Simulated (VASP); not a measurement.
A run of VASP 6.6.1:

File POSCAR:

```
H4CN2O
1.0
    5.5780000000      0.0000000000      0.0000000000
    0.0000000000      5.5780000000      0.0000000000
    0.0000000000      0.0000000000      4.6860000000
H C N O
8 2 4 2
Direct
    0.2597041260      0.7597041260      0.2843051648
    0.7597041260      0.7402958740      0.7156948352
    0.7402958740      0.2402958740      0.2843051648
    0.2402958740      0.2597041260      0.7156948352
    0.1437056438      0.6437056438      0.9627846422
    0.6437056438      0.8562943562      0.0372153578
    0.8562943562      0.3562943562      0.9627846422
    0.3562943562      0.1437056438      0.0372153578
    0.0000000000      0.5000000000      0.3301673905
    0.5000000000      0.0000000000      0.6698326095
    0.1460228505      0.6460228505      0.1802960050
    0.6460228505      0.8539771495      0.8197039950
    0.8539771495      0.3539771495      0.1802960050
    0.3539771495      0.1460228505      0.8197039950
    0.0000000000      0.5000000000      0.6017007566
    0.5000000000      0.0000000000      0.3982992434
```

The input INCAR.step1:

```
SYSTEM = H4CN2O
PREC = Accurate
ENCUT = 520
ISMEAR = -1
SIGMA = 0.02
LREAL = Auto
LASPH = .TRUE.
NELM = 100
NBANDS = 38
GGA = PE
ALGO = Normal
EDIFF = 1E-4
LWAVE = .TRUE.
LCHARG = .FALSE.
```

Contents of INCAR.step2:

```
SYSTEM = H4CN2O
PREC = Accurate
ENCUT = 520
EDIFF = 1E-8
ISMEAR = -1
SIGMA = 0.02
LREAL = Auto
LASPH = .TRUE.
NELM = 100
ALGO = Normal
ISIF = 2
LWAVE = .FALSE.
LCHARG = .FALSE.
METAGGA = R2SCAN
LMIXTAU = .TRUE.
LEFG = .TRUE.
NBANDS = 38
ISTART = 1
```

KPOINTS

```
regular mesh
0
G
  5 5 5
  0 0 0
```

Potentials or basis: VASP PAW PBE potentials, release 64 (H, C, N, O).

Launch:

```sh
$ cat potpaw_PBE.64/H/POTCAR potpaw_PBE.64/C/POTCAR potpaw_PBE.64/N/POTCAR potpaw_PBE.64/O/POTCAR > POTCAR
$ cp INCAR.step1 INCAR
$ mpirun -np 1 vasp_std > vasp.out
$ cp INCAR.step2 INCAR
$ mpirun -np 1 vasp_std > vasp.out
```

Hardware: 1 thread of Intel(R) Xeon(R) Platinum 8259CL CPU @ 2.50GHz (Skylake/Cascade Lake) (shared host).

Problem. How long does it take, and how much memory?

Solution. It took 7.5 min on 1 thread of Intel(R) Xeon(R) Platinum 8259CL CPU @ 2.50GHz (Skylake/Cascade Lake), on a shared host, peak memory 0.29 GiB. Counts: scf iterations 15, k points 18.
